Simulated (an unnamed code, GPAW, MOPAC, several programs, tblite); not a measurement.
**MgBr2 (2H monolayer) from semi-empirical methods to plane-wave DFT**

MgBr2 as a 2H monolayer, relaxed with r2SCAN in the unnamed code, was computed with several methods. The sheet's in-plane cell has a = 3.747 Å, b = 3.747 Å (γ = 120.0°), and its outermost atoms lie 3.33 Å apart along the normal. Around Mg lie 6 Br at 2.73 Å; around Br lie 3 Mg at 2.73 Å. These are computed values for a spin-unpolarised cell that may be hypothetical; none is a measurement.

```yaml
crystal:
  lattice:
    - [3.74663, 0.00000, 0.00000]
    - [-1.87332, 3.24468, 0.00000]
    - [0.00000, 0.00000, 30.33184]
  atoms:
    - { symbol: Mg, position: [0.33333, 0.66667, 0.29672] }
    - { symbol: Br, position: [0.66667, 0.33333, 0.35153] }
    - { symbol: Br, position: [0.66667, 0.33333, 0.24190] }
```
The sheet repeats along a and b alone.

Gaps and times are for a single point on this cell. Times are rough, from shared hosts (Arm Neoverse V1), and each method has its own mesh and cell size. PM6 (MOPAC), PM7 (MOPAC), GFN1-xTB (tblite), GFN2-xTB (tblite) treat a cluster of cells at its zone centre, which samples few k points: where these miss a band edge, the gap comes out too large for that reason alone. Gaps from k meshes are read at a limited set of points (mesh, symmetry points, PBE's band edges), so each method's own least gap may be somewhat smaller. xTB and the PM methods were fitted mostly to molecules, and can miss a solid's gap by electronvolts. Minimal bases can be far off for gaps. GLLB-SC's gap includes the derivative discontinuity. d marks a direct gap, i an indirect one (no mark: not told apart), a dash a value that wasn't computed or didn't pass its checks.

```
                              method              kind  gap (eV)  atoms computed  processor time
                         PM7 (MOPAC)    semi-empirical      7.45              27
                         PM6 (MOPAC)    semi-empirical      6.26              27
                   GFN1-xTB (tblite)     tight binding      2.38              27
                   GFN2-xTB (tblite)     tight binding      4.99              27
light PBE (260 eV and a coarse mesh)  light plane-wave    3.84 d               3             4 s
              PBE/single zeta (GPAW)       small basis    3.53 d               3
                                 PBE         semilocal    3.82 d               3            16 s
                              r2SCAN         semilocal    4.59 d               3            44 s
                      GLLB-SC (GPAW)   model potential      6.83               3
```

Against r2SCAN (4.59 eV) and with closed or daggered gaps left aside, the nearest gap at the points sampled is that of GFN2-xTB (tblite) (+0.40 eV) and the farthest that of PM7 (MOPAC) (+2.86 eV). r2SCAN is only a yardstick of convenience: semilocal gaps usually lie below measured ones, which GLLB-SC and hybrids aim to mend.

The runs are scalar-relativistic, without spin-orbit coupling.
